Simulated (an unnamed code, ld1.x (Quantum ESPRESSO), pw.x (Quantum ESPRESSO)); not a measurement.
## What a changed setting does to a pw.x run (diamond Al)

Potential: norm-conserving RRKJ (Kleinman–Bylander form), ld1.x (Quantum ESPRESSO) 7.5, PBE; core [Ne], reference 3s2 3p1; waves: 3s (bound): rc 1.85 bohr; 3p (bound): rc 2.50 bohr; 3d channel at 0.4 Ry: rc 2.45 bohr; local part: all-electron potential smoothed inside 2.10 bohr (lloc = -1); core correction: a·sin(br)/r model core, default radius (core density twice the valence density); rho0 0.01.

The reference run (k-mesh 8³, cutoffs 50/200 Ry, Fermi–Dirac 0.01 Ry, mixing_beta 0.4, conv_thr 1e-9, no spin) gives -0.34 GPa at 27.707 Å³/atom, where all-electron LAPW gives -0.02 GPa. This run, with its own iteration cap, changes smearing to box, a wrong or extreme entry chosen on purpose.

```
&control
  calculation='scf', prefix='x', pseudo_dir='./', outdir='./tmp', tstress=.true., disk_io='none'
/
&system
  ibrav=0, nat=2, ntyp=1, ecutwfc=50, ecutrho=200, nbnd=10,
  occupations='smearing', smearing='box', degauss=0.01
/
&electrons
  conv_thr=1e-09, mixing_beta=0.4, electron_maxstep=70
/
ATOMIC_SPECIES
Al 1.0 Al.UPF
CELL_PARAMETERS angstrom
  0.00000000 3.02595990 3.02595990
  3.02595990 0.00000000 3.02595990
  3.02595990 3.02595990 0.00000000
ATOMIC_POSITIONS crystal
Al 0.0000 0.0000 0.0000
Al 0.2500 0.2500 0.2500
K_POINTS automatic
8 8 8 0 0 0
```

```bash
pw.x < Al.scf.in > Al.scf.out
```

Question: How does the run end?

Answer: It stops with "set_occupations: smearing box unknown".

```
Error in routine  set_occupations (1):
      smearing box unknown
```

The run took about 0.5 s on one core of a shared host (Intel(R) Xeon(R) Platinum 8259CL CPU @ 2.50GHz, 96 threads, 755 GiB, load 66).
